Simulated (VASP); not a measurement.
A run of VASP 6.6.1 is set up as follows.

The input INCAR:

```
PREC = Accurate
ENCUT = 600
EDIFF = 1E-6
ISMEAR = -1
SIGMA = 0.05
LREAL = False
LASPH = True
NELM = 60
ALGO = Normal
ISIF = 3
LWAVE = False
LCHARG = False
GGA = PE
IVDW = 13
IBRION = 2
NSW = 60
EDIFFG = -0.01
```

File KPOINTS:

```
regular mesh
0
Gamma
  5 8 8
```

File POSCAR:

```
GaAs
1.0
    5.4563277200      0.0000000000      0.0000000000
    0.0000000000      2.4542578700      2.0771624700
    0.0000000000     -2.4542578700      2.0771624700
Ga As
1 1
Direct
    0.0000000000      0.1380064600      0.1380064600
    0.0000000000      0.6942999900      0.6942999900
```

Potentials or basis: VASP PAW PBE potentials, release 64 (Ga_d, As).

Launch:

```sh
$ cat potpaw_PBE.64/Ga_d/POTCAR potpaw_PBE.64/As/POTCAR > POTCAR
$ mpirun -np 1 vasp_std > vasp.out
```

(1) What does it give for the relaxed cell?

(2) Estimate the dispersion energy per atom.

(3) Predict the space group after relaxing (to 0.05 Å).

(4) Predict the band gap on the k mesh.

## Answers

(1) a = 4.240 Å, b = 4.033 Å, c = 4.033 Å, α = 61.08°, β = 90.00°, γ = 90.00°.

(2) -0.303 eV.

(3) Amm2 (No. 38).

(4) none (metal or under the smearing width).

Time and hardware: the PBE+D4 cell relaxation behind this (2 atoms in its input) took 7.6 min (wall time) on one MPI rank of Intel Xeon 6975P-C (Granite Rapids). The host was shared with other jobs.
